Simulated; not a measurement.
Theory: DFT PBE, scalar-relativistic, plane waves, PAW. All cells share a 420 eV cutoff and Γ-centred k meshes spaced at most about 0.3 Å⁻¹ (about 0.25 or finer for metals, 2π included). No spin polarisation.

All energies are static (0 K, no zero-point motion).

Question: Order these relaxed structures of Tl2SiI2 by energy, lowest first, with the energy over the lowest of them.
A.

```cif
data_structure
_symmetry_space_group_name_H-M 'Cmmm'
_symmetry_Int_Tables_number 65
_cell_length_a 4.4310
_cell_length_b 20.4686
_cell_length_c 4.4082
_cell_angle_alpha 90.000
_cell_angle_beta 90.000
_cell_angle_gamma 90.000
_cell_volume 399.81
loop_
_atom_site_label
_atom_site_type_symbol
_atom_site_symmetry_multiplicity
_atom_site_Wyckoff_symbol
_atom_site_fract_x
_atom_site_fract_y
_atom_site_fract_z
_atom_site_occupancy
Tl1 Tl 4 j 0.50000 0.08077 0.50000 1
Si1 Si 2 a 0.00000 0.00000 0.00000 1
I1 I 4 i 0.50000 0.35175 0.00000 1
```

B.

```cif
data_structure
_symmetry_space_group_name_H-M 'I4/mmm'
_symmetry_Int_Tables_number 139
_cell_length_a 4.2756
_cell_length_b 4.2756
_cell_length_c 19.3142
_cell_angle_alpha 90.000
_cell_angle_beta 90.000
_cell_angle_gamma 90.000
_cell_volume 353.08
loop_
_atom_site_label
_atom_site_type_symbol
_atom_site_symmetry_multiplicity
_atom_site_Wyckoff_symbol
_atom_site_fract_x
_atom_site_fract_y
_atom_site_fract_z
_atom_site_occupancy
Tl1 Tl 4 d 0.00000 0.50000 0.25000 1
Si1 Si 2 a 0.00000 0.00000 0.00000 1
I1 I 4 e 0.00000 0.00000 0.40729 1
```

Answer: A (0 meV/atom), B (316 meV/atom). Forms: A Cmmm; B I4/mmm. Both come from invented guesses. Even the lowest of the cells shown lies +0.04 eV/atom against the elements.

No dispersion correction is applied, so the spacing and binding between layers, chains or molecules are poorly described (Cmmm), and this can change margins and order among such cells. These runs have no spin–orbit coupling, which can matter for I and Tl. Cells relaxed within their symmetry can be saddle points. Some structure types and database cells were kept out of the candidates from the start, so a known form may be missing.
